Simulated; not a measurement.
# ZrN: levels of theory, part 3 of 4

Aim: for ZrN, compare levels of theory.

DFT PBE, scalar-relativistic, plane waves, PAW, and further levels as typed in the inputs. The steps go on from the part before.

## (4) Relaxing cell and atoms: PBEsol

Input file input.yaml:

```yaml
crystal:
  lattice:
    - [0.0, 2.29, 2.29]
    - [2.29, 0.0, 2.29]
    - [2.29, 2.29, 0.0]
  atoms:
    - { symbol: Zr, position: [0.0, 0.0, 0.0] }
    - { symbol: "N", position: [0.5, 0.5, 0.5] }
scf:
  occupations: { method: gaussian, width: 0.1 }
output:
  forces: true
  stress: true
  eigenvalues: true
hamiltonian:
  xc: pbesol
kpoints:
  mp_grid: { grid: [16, 16, 16] }
relax:
  f_tol: 0.005
  max_steps: 60
  cell: { stress_tol: 0.02 }
```

Run with:

```
> dft run input.yaml --threads 2 --pin off --max-ram 14336MiB --backend cpu --events-out ev --progress --plain --runs-dir out
```

Standard output:

```text
Warning: RAYON_NUM_THREADS=2 ignored (pool sized by the plan → 2); use --threads N
Engine: dft, x86_64-unknown-linux-gnu
Pseudopotentials: kind: paw
Pseudopotential: Zr, paw, valence charge 12, recommended cutoff 420 eV (normal), Zr.paw
Pseudopotential: N, paw, valence charge 5, recommended cutoff 420 eV (normal), N.paw
Functional definition: PBEsol
  exchange = pbesol_x
  correlation = pbesol_c
Crystal: 2 atoms, lattice volume = 24.018 Å³
Basis set: ecut = 420 eV, 459 PW (Γ), exchange–correlation on 48×48×48 points (8 copies of the dense FFT grid, shifted against one another)
Bands: 13, of which v1, the nominal top of the filled ones, is band 9 counted from 1 (8 counted from 0)
Symmetry: 48 space group operations
Space group: Fm-3m (ITA 225), of the structure as read, at distance tolerance 2.9e-5 Å
k-points: 145 of 4096
Non-local potential: Zr, projectors of the file, l = 0: 3, l = 1: 2, l = 2: 2, l = 3: 2
Non-local potential: N, projectors of the file, l = 0: 2, l = 1: 2, l = 2: 1
PAW form: soft (Blöchl's): semilocal exchange-correlation on the pseudo side does not see the compensation charge
PAW frozen core: Zr, regenerated for the run's functional, and the local potential with it (the file was generated under x = pbe(κ = 0.804, μ = 0.2195149727645171), c = pbe(β = 0.06672455060314922))
PAW frozen core: N, regenerated for the run's functional, and the local potential with it (the file was generated under x = pbe(κ = 0.804, μ = 0.2195149727645171), c = pbe(β = 0.06672455060314922))
PAW one-centre angular grid: Zr, 590 points (default); XC on 64 Gauss nodes
PAW one-centre angular grid: N, 110 points (default); XC on 64 Gauss nodes
Initial density: superposition of atomic densities (neutral atoms: chi_scale 0, normalization atom), corrected by the library's trained network
Initial wavefunctions: pseudopotential atomic-orbital guess
Functional: x = pbesol(κ = 0.804, μ = 0.12345679012345678), c = pbesol(β = 0.046)
SCF iter   1: F=—  HF=-4510.978749 eV  |F-HF|=—  |Δ(HF+E_count)|=         —  Δρ=1.16e-2  dr2=3.26e-2  ethr=1.77e-3  ⟨swp⟩=5.0  Hψ=9174  notcnv=0
preconditioner: auto → none  [metal: Δε(μ)=0.012 eV  Ē_g=18.801 eV  σ=0.100 eV  W_gap=0.07  n_scr=8 (ndim 8)  ℏωp=29.3 eV  f_vac=0.000  D(μ)=0.77/eV (n_scr^D=8)  sad-step TF]
SCF iter   2: F=—  HF=-4510.973286 eV  |F-HF|=—  |Δ(HF+E_count)|=   5.46e-3  Δρ=6.43e-3  dr2=1.13e-2  ethr=1.92e-4  ⟨swp⟩=1.0  Hψ=3045  notcnv=0
SCF iter   3: F=—  HF=-4510.970789 eV  |F-HF|=—  |Δ(HF+E_count)|=   2.50e-3  Δρ=6.21e-4  dr2=4.97e-5  ethr=6.62e-5  ⟨swp⟩=2.0  Hψ=2277  notcnv=0  defer=1
SCF iter   4: F=—  HF=-4510.970773 eV  |F-HF|=—  |Δ(HF+E_count)|=   1.65e-5  Δρ=8.53e-5  dr2=1.72e-6  ethr=2.92e-7  ⟨swp⟩=2.1  Hψ=2903  notcnv=0  defer=1
iter 5 did not close the SCF: its close was put off for the readings that it lacked (scf_convergence_deferred on its scf_iter line)
SCF iter   5: F=-4510.970772 eV  HF=-4510.970772 eV  |F-HF|=7.86e-9  |Δ(HF+E_count)|=   2.64e-7  Δρ=1.10e-5  dr2=1.63e-8  ethr=1.01e-8  ⟨swp⟩=2.7  Hψ=2852  notcnv=0  defer=1
SCF iter   6: F=-4510.970772 eV  HF=-4510.970772 eV  |F-HF|=3.46e-11  |Δ(HF+E_count)|=   3.58e-9  Δρ=1.08e-6  dr2=1.28e-10  ethr=9.58e-11  ⟨swp⟩=3.1  Hψ=6722  notcnv=0
SCF 1 converged in 6 iterations: F = -4510.970772 eV  dr2 = 1.28e-10
relax step   1: F+E_penalty+E_count = -4510.97077241 eV  Δ(F+E_penalty+E_count) = +0.000e0 eV  max|allowed force component| = 3.550e-29 eV/Å  Δτ_max = 0.0000 Å  P = -4.733 GPa  Ω = 24.018 Å³  (6 SCF iters, dr2 threshold 1.00e-7 eV, accepted)
Crystal: 2 atoms, lattice volume = 23.309 Å³
Initial density: handed on by an earlier stage of this run
Initial wavefunctions: those handed on with the density
iter 1 solved again at ethr=3.03e-5 eV; its pass at ethr=3.10e-3 eV (dr2=5.16e-3 eV) is discarded
SCF iter   1: F=—  HF=-4510.977282 eV  |F-HF|=—  |Δ(HF+E_count)|=         —  Δρ=4.53e-3  dr2=5.16e-3  ethr=3.03e-5  ⟨swp⟩=1.0  Hψ=11916  notcnv=0
preconditioner: auto → none  [metal: Δε(μ)=0.015 eV  Ē_g=19.037 eV  σ=0.100 eV  W_gap=0.08  n_scr=8 (ndim 8)  ℏωp=29.8 eV  f_vac=0.000  D(μ)=0.73/eV (n_scr^D=0)]
SCF iter   2: F=—  HF=-4510.976162 eV  |F-HF|=—  |Δ(HF+E_count)|=   1.12e-3  Δρ=1.16e-3  dr2=4.21e-4  ethr=3.03e-5  ⟨swp⟩=2.1  Hψ=2196  notcnv=0
SCF iter   3: F=—  HF=-4510.976069 eV  |F-HF|=—  |Δ(HF+E_count)|=   9.32e-5  Δρ=1.97e-4  dr2=8.00e-6  ethr=2.48e-6  ⟨swp⟩=2.0  Hψ=2199  notcnv=0
SCF iter   4: F=—  HF=-4510.976069 eV  |F-HF|=—  |Δ(HF+E_count)|=   9.64e-8  Δρ=2.65e-5  dr2=7.21e-8  ethr=4.70e-8  ⟨swp⟩=2.1  Hψ=2412  notcnv=0
iter 5 did not close the SCF: its close was put off for the readings that it lacked (scf_convergence_deferred on its scf_iter line)
SCF iter   5: F=-4510.976069 eV  HF=-4510.976069 eV  |F-HF|=1.79e-10  |Δ(HF+E_count)|=   1.80e-8  Δρ=1.95e-6  dr2=2.63e-10  ethr=4.24e-10  ⟨swp⟩=2.1  Hψ=2906  notcnv=0
SCF iter   6: F=-4510.976069 eV  HF=-4510.976069 eV  |F-HF|=6.37e-12  |Δ(HF+E_count)|=  1.86e-10  Δρ=1.64e-7  dr2=4.37e-12  ethr=1.55e-12  ⟨swp⟩=1.1  Hψ=5513  notcnv=0
SCF 2 converged in 6 iterations: F = -4510.976069 eV  dr2 = 4.37e-12
relax step   2: F+E_penalty+E_count = -4510.97606852 eV  Δ(F+E_penalty+E_count) = -5.296e-3 eV  max|allowed force component| = 6.574e-30 eV/Å  Δτ_max = 0.0000 Å  P = +3.329 GPa  Ω = 23.309 Å³  energy of the carried Pulay correction = +1.725e-3 eV  (6 SCF iters, dr2 threshold 2.00e-7 eV, accepted)
Crystal: 2 atoms, lattice volume = 23.596 Å³
iter 1 solved again at ethr=6.02e-6 eV; its pass at ethr=3.10e-3 eV (dr2=1.02e-3 eV) is discarded
SCF iter   1: F=—  HF=-4510.978454 eV  |F-HF|=—  |Δ(HF+E_count)|=         —  Δρ=1.91e-3  dr2=9.38e-4  ethr=6.02e-6  ⟨swp⟩=1.0  Hψ=10402  notcnv=0
preconditioner: auto → none  [metal: Δε(μ)=0.016 eV  Ē_g=18.935 eV  σ=0.100 eV  W_gap=0.09  n_scr=8 (ndim 8)  ℏωp=29.6 eV  f_vac=0.000  D(μ)=0.75/eV (n_scr^D=8)]
SCF iter   2: F=—  HF=-4510.978254 eV  |F-HF|=—  |Δ(HF+E_count)|=   2.00e-4  Δρ=4.95e-4  dr2=7.78e-5  ethr=5.52e-6  ⟨swp⟩=2.1  Hψ=2189  notcnv=0
SCF iter   3: F=—  HF=-4510.978235 eV  |F-HF|=—  |Δ(HF+E_count)|=   1.90e-5  Δρ=8.35e-5  dr2=1.49e-6  ethr=4.58e-7  ⟨swp⟩=2.0  Hψ=2180  notcnv=0
iter 4 did not close the SCF: its close was put off for the readings that it lacked (scf_convergence_deferred on its scf_iter line)
SCF iter   4: F=-4510.978235 eV  HF=-4510.978235 eV  |F-HF|=8.85e-10  |Δ(HF+E_count)|=   1.98e-7  Δρ=1.18e-5  dr2=1.58e-8  ethr=8.78e-9  ⟨swp⟩=2.1  Hψ=2352  notcnv=0
iter 5 did not close the SCF: its close was put off for the readings that it lacked (scf_convergence_deferred on its scf_iter line)
SCF iter   5: F=-4510.978235 eV  HF=-4510.978235 eV  |F-HF|=3.00e-11  |Δ(HF+E_count)|=   2.89e-9  Δρ=9.16e-7  dr2=5.67e-11  ethr=9.29e-11  ⟨swp⟩=2.6  Hψ=3071  notcnv=0
SCF iter   6: F=-4510.978235 eV  HF=-4510.978235 eV  |F-HF|=1.82e-12  |Δ(HF+E_count)|=  3.09e-11  Δρ=8.56e-8  dr2=6.01e-13  ethr=1.00e-12  ⟨swp⟩=1.0  Hψ=4394  notcnv=0
SCF 3 converged in 6 iterations: F = -4510.978235 eV  dr2 = 6.01e-13
relax step   3: F+E_penalty+E_count = -4510.97823493 eV  Δ(F+E_penalty+E_count) = -2.166e-3 eV  max|allowed force component| = 5.621e-30 eV/Å  Δτ_max = 0.0000 Å  P = -0.094 GPa  Ω = 23.596 Å³  energy of the carried Pulay correction = +1.019e-3 eV  (6 SCF iters, dr2 threshold 2.00e-7 eV, accepted)
Crystal: 2 atoms, lattice volume = 23.588 Å³
iter 1 solved again at ethr=4.40e-9 eV; its pass at ethr=3.10e-3 eV (dr2=7.47e-7 eV) is discarded
SCF iter   1: F=—  HF=-4510.978258 eV  |F-HF|=—  |Δ(HF+E_count)|=         —  Δρ=5.17e-5  dr2=6.87e-7  ethr=4.40e-9  ⟨swp⟩=1.2  Hψ=10285  notcnv=0
preconditioner: auto → none  [metal: Δε(μ)=0.009 eV  Ē_g=18.949 eV  σ=0.100 eV  W_gap=0.05  n_scr=8 (ndim 8)  ℏωp=29.6 eV  f_vac=0.000  D(μ)=0.74/eV (n_scr^D=0)]
SCF iter   2: F=—  HF=-4510.978257 eV  |F-HF|=—  |Δ(HF+E_count)|=   1.04e-6  Δρ=1.33e-5  dr2=5.60e-8  ethr=4.04e-9  ⟨swp⟩=2.1  Hψ=2200  notcnv=0
iter 3 did not close the SCF: its close was put off for the readings that it lacked (scf_convergence_deferred on its scf_iter line)
SCF iter   3: F=-4510.978257 eV  HF=-4510.978257 eV  |F-HF|=5.86e-10  |Δ(HF+E_count)|=   1.25e-8  Δρ=2.26e-6  dr2=1.10e-9  ethr=3.30e-10  ⟨swp⟩=2.0  Hψ=2179  notcnv=0
iter 4 did not close the SCF: its close was put off for the readings that it lacked (scf_convergence_deferred on its scf_iter line)
SCF iter   4: F=-4510.978257 eV  HF=-4510.978257 eV  |F-HF|=9.09e-13  |Δ(HF+E_count)|=  1.46e-10  Δρ=3.20e-7  dr2=1.09e-11  ethr=6.50e-12  ⟨swp⟩=2.1  Hψ=2456  notcnv=0
iter 5 did not close the SCF: its close was put off for the readings that it lacked (scf_convergence_deferred on its scf_iter line)
SCF iter   5: F=-4510.978257 eV  HF=-4510.978257 eV  |F-HF|=0.00e0  |Δ(HF+E_count)|=  9.09e-13  Δρ=2.33e-8  dr2=3.71e-14  ethr=1.00e-12  ⟨swp⟩=1.0  Hψ=1885  notcnv=0
iter 6 did not close the SCF: its close was put off for the readings that it lacked (scf_convergence_deferred on its scf_iter line)
SCF iter   6: F=-4510.978257 eV  HF=-4510.978257 eV  |F-HF|=0.00e0  |Δ(HF+E_count)|=    0.00e0  Δρ=4.64e-9  dr2=9.57e-16  ethr=1.00e-12  ⟨swp⟩=1.0  Hψ=1885  notcnv=0
SCF iter   7: F=-4510.978257 eV  HF=-4510.978257 eV  |F-HF|=9.09e-13  |Δ(HF+E_count)|=  1.82e-12  Δρ=7.92e-10  dr2=3.74e-17  ethr=1.00e-12  ⟨swp⟩=1.0  Hψ=4352  notcnv=0
SCF 4 converged in 7 iterations: F = -4510.978257 eV  dr2 = 3.74e-17
relax step   4: F+E_penalty+E_count = -4510.97825672 eV  Δ(F+E_penalty+E_count) = -2.178e-5 eV  max|allowed force component| = 5.522e-30 eV/Å  Δτ_max = 0.0000 Å  P = -0.002 GPa  Ω = 23.588 Å³  energy of the carried Pulay correction = +1.039e-3 eV  (7 SCF iters, dr2 threshold 2.19e-8 eV, accepted)
Initial wavefunctions: pseudopotential atomic-orbital guess (no wavefunctions were taken with the density)
iter 1 solved again at ethr=2.99e-8 eV; its pass at ethr=3.10e-3 eV (dr2=5.08e-6 eV) is discarded
SCF iter   1: F=—  HF=-4510.977301 eV  |F-HF|=—  |Δ(HF+E_count)|=         —  Δρ=8.42e-5  dr2=2.67e-7  ethr=2.99e-8  ⟨swp⟩=3.4  Hψ=15270  notcnv=0
SCF iter   2: F=—  HF=-4510.977299 eV  |F-HF|=—  |Δ(HF+E_count)|=   1.66e-6  Δρ=3.94e-5  dr2=4.09e-8  ethr=1.57e-9  ⟨swp⟩=2.1  Hψ=2398  notcnv=0
SCF iter   3: F=—  HF=-4510.977299 eV  |F-HF|=—  |Δ(HF+E_count)|=   8.79e-8  Δρ=5.18e-6  dr2=7.49e-10  ethr=2.41e-10  ⟨swp⟩=2.0  Hψ=2476  notcnv=0
SCF iter   4: F=—  HF=-4510.977299 eV  |F-HF|=—  |Δ(HF+E_count)|=   1.86e-9  Δρ=3.84e-7  dr2=1.24e-11  ethr=4.41e-12  ⟨swp⟩=2.1  Hψ=2625  notcnv=0
iter 5 did not close the SCF: its close was put off for the readings that it lacked (scf_convergence_deferred on its scf_iter line)
SCF iter   5: F=-4510.977299 eV  HF=-4510.977299 eV  |F-HF|=9.09e-13  |Δ(HF+E_count)|=  2.73e-12  Δρ=7.37e-8  dr2=5.84e-13  ethr=1.00e-12  ⟨swp⟩=1.0  Hψ=1885  notcnv=0
iter 6 did not close the SCF: its close was put off for the readings that it lacked (scf_convergence_deferred on its scf_iter line)
SCF iter   6: F=-4510.977299 eV  HF=-4510.977299 eV  |F-HF|=0.00e0  |Δ(HF+E_count)|=  2.73e-12  Δρ=6.12e-9  dr2=5.96e-15  ethr=1.00e-12  ⟨swp⟩=1.0  Hψ=1885  notcnv=0
iter 7 did not close the SCF: its close was put off for the readings that it lacked (scf_convergence_deferred on its scf_iter line)
SCF iter   7: F=-4510.977299 eV  HF=-4510.977299 eV  |F-HF|=9.09e-13  |Δ(HF+E_count)|=  1.82e-12  Δρ=1.09e-9  dr2=1.21e-16  ethr=1.00e-12  ⟨swp⟩=1.0  Hψ=1885  notcnv=0
iter 8 did not close the SCF: its close was put off for the readings that it lacked (scf_convergence_deferred on its scf_iter line)
SCF iter   8: F=-4510.977299 eV  HF=-4510.977299 eV  |F-HF|=9.09e-13  |Δ(HF+E_count)|=    0.00e0  Δρ=2.27e-10  dr2=2.48e-18  ethr=1.00e-12  ⟨swp⟩=1.0  Hψ=1885  notcnv=0
SCF iter   9: F=-4510.977299 eV  HF=-4510.977299 eV  |F-HF|=1.82e-12  |Δ(HF+E_count)|=    0.00e0  Δρ=6.85e-11  dr2=2.39e-19  ethr=1.00e-12  ⟨swp⟩=1.9  Hψ=4545  notcnv=0
SCF 5 converged in 9 iterations: F = -4510.977299 eV  dr2 = 2.39e-19
relax step   5: F+E_penalty+E_count = -4510.97729939 eV  Δ(F+E_penalty+E_count) = +9.573e-4 eV  max|allowed force component| = 3.057e-30 eV/Å  Δτ_max = 0.0000 Å  P = -0.064 GPa  Ω = 23.588 Å³  stress off target by 6.38e-2 GPa  SCF on the basis re-selected at this cell (its energy is not comparable with the rows above)  (9 SCF iters)
basis re-selected at this cell: Δ(F+E_penalty+E_count) = +9.573e-4 eV, ΔP = -0.062 GPa vs the last step (what re-selecting the basis moved, of the pressure what is left beyond the Pulay correction that the steps carried, after the strain that the cell walked since its last selection, with what the two solves' SCF thresholds leave and, on support functions, any second-order correction that the steps lacked; it is no measure of the basis error at this ecutwfc). This SCF's stress stands 6.38e-2 GPa from its target on what of the cell is left free (relax.cell.stress_tol is 2.00e-2 GPa) and its largest allowed force component is 3.06e-30 eV/Å (relax.f_tol is 5.00e-3 eV/Å): not within both, so this SCF does not close the relaxation
Crystal: 2 atoms, lattice volume = 23.583 Å³
iter 1 solved again at ethr=2.13e-9 eV; its pass at ethr=3.10e-3 eV (dr2=3.62e-7 eV) is discarded
SCF iter   1: F=—  HF=-4510.977315 eV  |F-HF|=—  |Δ(HF+E_count)|=         —  Δρ=3.60e-5  dr2=3.33e-7  ethr=2.13e-9  ⟨swp⟩=1.2  Hψ=10255  notcnv=0
preconditioner: auto → none  [metal: Δε(μ)=0.009 eV  Ē_g=18.951 eV  σ=0.100 eV  W_gap=0.05  n_scr=8 (ndim 8)  ℏωp=29.6 eV  f_vac=0.000  D(μ)=0.74/eV (n_scr^D=0)]
SCF iter   2: F=—  HF=-4510.977314 eV  |F-HF|=—  |Δ(HF+E_count)|=   9.52e-7  Δρ=9.23e-6  dr2=2.71e-8  ethr=1.96e-9  ⟨swp⟩=2.1  Hψ=2202  notcnv=0
iter 3 did not close the SCF: its close was put off for the readings that it lacked (scf_convergence_deferred on its scf_iter line)
SCF iter   3: F=-4510.977314 eV  HF=-4510.977314 eV  |F-HF|=2.85e-10  |Δ(HF+E_count)|=   6.05e-9  Δρ=1.58e-6  dr2=5.41e-10  ethr=1.59e-10  ⟨swp⟩=2.0  Hψ=2180  notcnv=0
iter 4 did not close the SCF: its close was put off for the readings that it lacked (scf_convergence_deferred on its scf_iter line)
SCF iter   4: F=-4510.977314 eV  HF=-4510.977314 eV  |F-HF|=2.73e-12  |Δ(HF+E_count)|=  7.28e-11  Δρ=2.22e-7  dr2=5.16e-12  ethr=3.18e-12  ⟨swp⟩=2.1  Hψ=2448  notcnv=0
iter 5 did not close the SCF: its close was put off for the readings that it lacked (scf_convergence_deferred on its scf_iter line)
SCF iter   5: F=-4510.977314 eV  HF=-4510.977314 eV  |F-HF|=9.09e-13  |Δ(HF+E_count)|=  2.73e-12  Δρ=1.60e-8  dr2=1.78e-14  ethr=1.00e-12  ⟨swp⟩=1.0  Hψ=1885  notcnv=0
iter 6 did not close the SCF: its close was put off for the readings that it lacked (scf_convergence_deferred on its scf_iter line)
SCF iter   6: F=-4510.977314 eV  HF=-4510.977314 eV  |F-HF|=9.09e-13  |Δ(HF+E_count)|=  9.09e-13  Δρ=3.16e-9  dr2=5.28e-16  ethr=1.00e-12  ⟨swp⟩=1.0  Hψ=1885  notcnv=0
SCF iter   7: F=-4510.977314 eV  HF=-4510.977314 eV  |F-HF|=1.82e-12  |Δ(HF+E_count)|=  2.73e-12  Δρ=5.26e-10  dr2=1.53e-17  ethr=1.00e-12  ⟨swp⟩=1.0  Hψ=4352  notcnv=0
SCF 6 converged in 7 iterations: F = -4510.977314 eV  dr2 = 1.53e-17
relax step   6: F+E_penalty+E_count = -4510.97731401 eV  Δ(F+E_penalty+E_count) = -1.462e-5 eV  max|allowed force component| = 4.898e-30 eV/Å  Δτ_max = 0.0000 Å  P = -0.000 GPa  Ω = 23.583 Å³  energy of the carried Pulay correction = +1.351e-5 eV  (7 SCF iters, dr2 threshold 1.02e-8 eV, accepted)
iter 1 solved again at ethr=2.90e-8 eV; its pass at ethr=3.10e-3 eV (dr2=4.93e-6 eV) is discarded
SCF iter   1: F=—  HF=-4510.977315 eV  |F-HF|=—  |Δ(HF+E_count)|=         —  Δρ=2.50e-7  dr2=7.61e-12  ethr=2.90e-8  ⟨swp⟩=3.4  Hψ=15267  notcnv=0
eigensolver tolerance schedule: the retry pair's looser diagonalisation over-reported the residual by 648602.49 of it (diagonalisation noise at an unbounded share of the residual, at the tolerance the schedule requests for it); recorded, not acted on — ethr = c·dr2/N_el stays at c = 1.0e-1
preconditioner: auto → none  [metal: Δε(μ)=0.009 eV  Ē_g=18.950 eV  σ=0.100 eV  W_gap=0.05  n_scr=8 (ndim 8)  ℏωp=29.6 eV  f_vac=0.000  D(μ)=0.74/eV (n_scr^D=0)]
SCF iter   2: F=—  HF=-4510.977314 eV  |F-HF|=—  |Δ(HF+E_count)|=   8.90e-7  Δρ=1.57e-7  dr2=3.71e-12  ethr=1.00e-12  ⟨swp⟩=2.7  Hψ=3717  notcnv=0
iter 3 did not close the SCF: its close was put off for the readings that it lacked (scf_convergence_deferred on its scf_iter line)
SCF iter   3: F=-4510.977314 eV  HF=-4510.977314 eV  |F-HF|=2.73e-12  |Δ(HF+E_count)|=    0.00e0  Δρ=9.38e-8  dr2=1.20e-12  ethr=1.00e-12  ⟨swp⟩=1.0  Hψ=1885  notcnv=0
iter 4 did not close the SCF: its close was put off for the readings that it lacked (scf_convergence_deferred on its scf_iter line)
SCF iter   4: F=-4510.977314 eV  HF=-4510.977314 eV  |F-HF|=0.00e0  |Δ(HF+E_count)|=  1.82e-12  Δρ=5.18e-8  dr2=3.31e-13  ethr=1.00e-12  ⟨swp⟩=1.0  Hψ=1885  notcnv=0
iter 5 did not close the SCF: its close was put off for the readings that it lacked (scf_convergence_deferred on its scf_iter line)
SCF iter   5: F=-4510.977314 eV  HF=-4510.977314 eV  |F-HF|=9.09e-13  |Δ(HF+E_count)|=  9.09e-13  Δρ=4.33e-8  dr2=2.32e-13  ethr=1.00e-12  ⟨swp⟩=1.0  Hψ=1885  notcnv=0
iter 6 did not close the SCF: its close was put off for the readings that it lacked (scf_convergence_deferred on its scf_iter line)
SCF iter   6: F=-4510.977314 eV  HF=-4510.977314 eV  |F-HF|=1.82e-12  |Δ(HF+E_count)|=  2.73e-12  Δρ=1.53e-8  dr2=2.46e-14  ethr=1.00e-12  ⟨swp⟩=1.0  Hψ=1885  notcnv=0
SCF iter   7: F=-4510.977314 eV  HF=-4510.977314 eV  |F-HF|=0.00e0  |Δ(HF+E_count)|=  3.64e-12  Δρ=1.45e-8  dr2=2.65e-14  ethr=1.00e-12  ⟨swp⟩=2.0  Hψ=5493  notcnv=0
SCF 7 converged in 7 iterations: F = -4510.977314 eV  dr2 = 2.65e-14
relax step   7: F+E_penalty+E_count = -4510.97731401 eV  Δ(F+E_penalty+E_count) = +1.819e-12 eV  max|allowed force component| = 5.128e-30 eV/Å  Δτ_max = 0.0000 Å  P = -0.001 GPa  Ω = 23.583 Å³  stress off target by 6.46e-4 GPa  SCF on the basis re-selected at this cell (its energy is not comparable with the rows above)  (7 SCF iters)
basis re-selected at this cell: Δ(F+E_penalty+E_count) = +1.819e-12 eV, ΔP = -0.000 GPa vs the last step (what re-selecting the basis moved, of the pressure what is left beyond the Pulay correction that the steps carried, after the strain that the cell walked since its last selection, with what the two solves' SCF thresholds leave and, on support functions, any second-order correction that the steps lacked; it is no measure of the basis error at this ecutwfc). This SCF's stress stands 6.46e-4 GPa from its target on what of the cell is left free (relax.cell.stress_tol is 2.00e-2 GPa) and its largest allowed force component is 5.13e-30 eV/Å (relax.f_tol is 5.00e-3 eV/Å): within both
SCF converged after 7 iterations
Free energy (F): -4510.977314 eV
Harris-Foulkes:  -4510.977314 eV  (|F-HF|=0.00e0)
Internal energy: -4510.973590 eV  (E = F + TS)
E sigma→0 (E₀):  -4510.975452 eV
Entropy (-TS):   -0.003724 eV (-1.862 meV/atom)
Fermi energy:    17.921499 eV
--- Per-component energies (eV) ---
  E_band       = -20.713691
  E_kinetic    = 468.197298
  E_local      = -610.634738  (includes V_loc(G=0)·N_el)
  E_nonlocal   = 124.917199
  E_hartree    = 183.318245
  E_xc         = -222.834802
  E_vxc        = -270.164955  (∫ρ·V_xc dr)
  E_paw        = -3021.799154  (= ΣΔE_a)
  E_vpaw       = -99.665102  (= ΣTr[D̂ρ^β])
  E_aug_tail   = 0.000115  (compensation charges beyond the density's cutoff)
  E_ewald      = -1432.331571
  E_core_change = 0.193819  (= ΣΔE_core)
  E_smearing   = -0.003724  (= −TS)
  E_closure    = 0.000000  (closes the sum)
  Σ components = -4510.977314   (vs F -4510.977314, Δ=0.00e0)
--- Forces (eV/Å), atoms counted from 1 ---
  atom   1  Zr     0.00000000    -0.00000000    -0.00000000
  atom   2  N      0.00000000     0.00000000     0.00000000
  max |Σ_I F_I| component: 1.08e-29 eV/Å
--- Stress (GPa, compression-positive) ---
       -0.000646      -0.000000      -0.000000
       -0.000000      -0.000646      -0.000000
       -0.000000       0.000000      -0.000646
  P = ⅓ Tr σ = -0.0006 GPa (-0.006 kbar)
--- Band table (eV; the first three rows and the last of 145) ---
  k-point 0: bands = ["-31.4604", "-9.0855", "-9.0855", "-9.0855", "1.6264", "15.2711", "15.2711", "15.2711", "17.5039", "17.5039", "17.5039", "19.5524", "19.5524"]
  k-point 1: bands = ["-31.4545", "-9.1405", "-9.0894", "-9.0894", "1.7125", "14.9136", "15.0244", "15.0244", "17.6306", "17.6306", "17.6344", "19.8602", "19.8602"]
  k-point 2: bands = ["-31.4375", "-9.2936", "-9.1005", "-9.1005", "1.9568", "14.1070", "14.4679", "14.4679", "17.8808", "17.9556", "17.9556", "20.6436", "20.6436"]
  k-point 144: bands = ["-31.2502", "-9.7947", "-9.7947", "-9.5483", "2.8042", "12.4119", "13.1676", "13.1676", "18.9815", "18.9815", "22.6655", "22.7799", "24.0522"]
--- Relaxed structure (5 steps of the walk, 5 accepted, 2 SCFs on fresh bases) ---
  F+E_penalty+E_count = -4510.97731401 eV   max|allowed force component| = 5.128e-30 eV/Å   (the final SCF, on the basis selected at the relaxed cell)
  cell:  # Å, volume = 23.5829 Å³
    - [-5.22275633371798e-34, 2.2760892049145363, 2.2760892049145363]
    - [2.2760892049145363, 3.03239323297549e-33, 2.2760892049145363]
    - [2.2760892049145363, 2.2760892049145363, 3.809437467992068e-33]
  atoms:
    - { symbol: Zr, position: [2.803391476546346e-34, -4.064917640992137e-34, -3.2239001980283196e-34] }
    - { symbol: N, position: [0.5, 0.5, 0.5] }
```

Wall time 10 s (2 threads of Intel Xeon Platinum 8375C at 2.90GHz (Ice Lake), shared host); peak memory 0.41 GiB.

The steps of the relaxation:

```csv
step,E - E(step 1) (eV/cell),largest force component (eV/Å),pressure (GPa),volume (Å³)
1,0.0000,0.0000,-4.73,24.02
2,-0.0053,0.0000,3.33,23.31
3,-0.0075,0.0000,-0.09,23.60
4,-0.0075,0.0000,0.00,23.59
5,-0.0065,0.0000,-0.06,23.59
6,-0.0065,0.0000,0.00,23.58
7,-0.0065,0.0000,0.00,23.58
```

Step 1 is the start. Steps 5, 7 each repeat the geometry before them on a plane-wave basis chosen anew, so the energy can jump there without any move.

Lengths and angles in the start's conventional setting:

|  | before | after | change |
| --- | --- | --- | --- |
| a (Å) | 4.580 | 4.552 | -0.6 % |
| b (Å) | 4.580 | 4.552 | -0.6 % |
| c (Å) | 4.580 | 4.552 | -0.6 % |
| volume (Å³/atom) | 12.01 | 11.79 | -1.8 % |
| shortest distance (Å) | 2.290 | 2.276 | -0.6 % |
| space group (0.01 Å) | Fm-3m | Fm-3m | same |

Forces and stress were held to the start's 48 operations: a distortion of lower symmetry was not tested.

[end of part 3 of 4]
